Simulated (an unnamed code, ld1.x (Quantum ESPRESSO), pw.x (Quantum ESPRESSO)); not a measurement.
**What a changed setting does to a pw.x run (bcc Os)**

Potential: PAW, ld1.x (Quantum ESPRESSO) 7.5, LDA (PW92); core [Kr] 4d10 4f14, reference 5s2 5p6 5d6 6s1.5 6p0.5; waves: 5s (bound): rcut 1.30, rcutus 1.45 bohr; 6s (bound): rcut 1.30, rcutus 1.45 bohr; 5p (bound): rcut 1.80, rcutus 2.25 bohr; 6p (bound): rcut 1.80, rcutus 2.25 bohr; 5d (bound): rcut 2.30, rcutus 2.45 bohr; 5d channel at 0.35 Ry: rcut 2.30, rcutus 2.45 bohr; local part: all-electron potential smoothed inside 2.20 bohr (lloc = -1); core correction: Bessel-smoothed model core inside 1.10 bohr; augmentation: PSQ, inside the norm-conserving radii.

The reference run (k-mesh 15³, cutoffs 60/480 Ry, Fermi–Dirac 0.01 Ry, mixing_beta 0.4, conv_thr 1e-9, no spin) gives -1.51 GPa at 14.154 Å³/atom, where all-electron LAPW gives 0.06 GPa. This run, with its own iteration cap, changes tot_charge to -2, a wrong or extreme entry chosen on purpose.

```
&control
  calculation='scf', prefix='x', pseudo_dir='./', outdir='./tmp', tstress=.true., disk_io='none'
/
&system
  ibrav=0, nat=1, ntyp=1, ecutwfc=60, ecutrho=480, nbnd=16,
  occupations='smearing', smearing='fd', degauss=0.01, tot_charge=-2
/
&electrons
  conv_thr=1e-09, mixing_beta=0.4, electron_maxstep=70
/
ATOMIC_SPECIES
Os 1.0 Os.UPF
CELL_PARAMETERS angstrom
  -1.52384128 1.52384128 1.52384128
  1.52384128 -1.52384128 1.52384128
  1.52384128 1.52384128 -1.52384128
ATOMIC_POSITIONS crystal
Os 0.0000 0.0000 0.0000
K_POINTS automatic
15 15 15 0 0 0
```

```bash
pw.x < Os.scf.in > Os.scf.out
```

Problem. How does the run end?

Solution. It converges in 15 iterations; the free energy moves by +52.52 eV/atom and the pressure by +719.92 GPa. The cell is charged against a uniform background, so energy and pressure depend on the zero of the potential and are not those of the crystal.

```
Message from routine setup:
     using ibrav=0 with symmetry is DISCOURAGED, use correct ibrav instead
     lattice parameter (alat)  =       4.9877  a.u.
     unit-cell volume          =      95.5159 (a.u.)^3
     number of electrons       =        18.00
     number of Kohn-Sham states=           16
     kinetic-energy cutoff     =      60.0000  Ry
     charge density cutoff     =     480.0000  Ry
     scf convergence threshold =      1.0E-09
     Exchange-correlation= SLA  PW   NOGX NOGC
     number of k points=   120  Fermi-Dirac smearing, width (Ry)=  0.0100
     iteration #  1     ecut=    60.00 Ry     beta= 0.40
     negative rho (up, down):  1.097E-03 0.000E+00
     total energy              =    -809.36465245 Ry
     estimated scf accuracy    <       4.53002732 Ry
     iteration #  2     ecut=    60.00 Ry     beta= 0.40
     negative rho (up, down):  4.466E-03 0.000E+00
     total energy              =    -809.86361741 Ry
     estimated scf accuracy    <       0.02855329 Ry
     iteration #  3     ecut=    60.00 Ry     beta= 0.40
     negative rho (up, down):  9.447E-04 0.000E+00
     total energy              =    -809.92759068 Ry
     estimated scf accuracy    <       0.02916653 Ry
     iteration #  4     ecut=    60.00 Ry     beta= 0.40
     negative rho (up, down):  7.902E-04 0.000E+00
     total energy              =    -809.93559991 Ry
     estimated scf accuracy    <       0.00785400 Ry
     iteration #  5     ecut=    60.00 Ry     beta= 0.40
     total energy              =    -809.95179736 Ry
     estimated scf accuracy    <       0.00768937 Ry
     iteration #  6     ecut=    60.00 Ry     beta= 0.40
     total energy              =    -809.95852921 Ry
     estimated scf accuracy    <       0.00938798 Ry
     [... 3 iterations left out ...]
     iteration # 10     ecut=    60.00 Ry     beta= 0.40
     total energy              =    -809.95983148 Ry
     estimated scf accuracy    <       0.00006334 Ry
     iteration # 11     ecut=    60.00 Ry     beta= 0.40
     total energy              =    -809.95984939 Ry
     estimated scf accuracy    <       0.00000195 Ry
     iteration # 12     ecut=    60.00 Ry     beta= 0.40
     total energy              =    -809.95984944 Ry
     estimated scf accuracy    <       0.00000032 Ry
     iteration # 13     ecut=    60.00 Ry     beta= 0.40
     total energy              =    -809.95984929 Ry
     estimated scf accuracy    <       0.00000082 Ry
     iteration # 14     ecut=    60.00 Ry     beta= 0.40
     total energy              =    -809.95984948 Ry
     estimated scf accuracy    <          1.1E-09 Ry
     iteration # 15     ecut=    60.00 Ry     beta= 0.40
     the Fermi energy is    27.2563 ev
!    total energy              =    -809.95984948 Ry
     estimated scf accuracy    <          5.4E-10 Ry
     smearing contrib. (-TS)   =      -0.00270432 Ry
     convergence has been achieved in  15 iterations
          total   stress  (Ry/bohr**3)                   (kbar)     P=     7184.10
     Message from routine punch:
     Nothing written, as per user request (disk_io='none')
```

The run took about 19 s on one core of a shared host (Intel(R) Xeon(R) 6975P-C, 192 threads, 378 GiB, load 78).
